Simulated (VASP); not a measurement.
Write the native input for VASP 6.6.1 that does the following.

```yaml
Task: single point
Functional: PBE
Potentials_or_basis: VASP PAW PBE potentials, release 64 (Rb_sv, Cl)
Cutoff: 520 eV
k_mesh: 6 × 6 × 1
Occupations: gaussian, width 0.02 eV
Spin: no spin polarisation
Dipole_correction: yes
Further_INCAR_settings: ALGO = Normal; EDIFF = 1e-07; NBANDS = 15
```

The structure of RbCl lies in POSCAR:

```
RbCl
1.0
    4.5649751949      0.0000000000      0.0000000000
    0.0000000000      4.5649751949      0.0000000000
    0.0000000000      0.0000000000     23.8000000000
Rb Cl
1 1
Direct
    0.0000000000      0.0000000000      0.2941176471
    0.5000000000      0.5000000000      0.2941176471
```

The cell was built by a generator and needn't be a form met in nature.

One way to write it, as run:

INCAR

```
PREC = Accurate
ENCUT = 520
EDIFF = 1E-7
ISMEAR = 0
SIGMA = 0.02
LREAL = False
LASPH = True
NELM = 100
ALGO = Normal
ISIF = 2
LWAVE = False
LCHARG = False
LDIPOL = True
IDIPOL = 3
DIPOL = 0.5 0.5 0.294
GGA = PE
NBANDS = 15
```

KPOINTS

```
regular mesh
0
Gamma
  6 6 1
```

Potentials or basis: VASP PAW PBE potentials, release 64 (Rb_sv, Cl).

The run is started by

```bash
$ cat potpaw_PBE.64/Rb_sv/POTCAR potpaw_PBE.64/Cl/POTCAR > POTCAR
$ mpirun -np 1 vasp_std > vasp.out
```

It gave:

```
Band gap on the k mesh : 4.59 eV, direct
```

Wall time 67 s on 1 thread of Intel(R) Xeon(R) 6975P-C (Granite Rapids), on a shared host, peak memory 0.53 GiB.
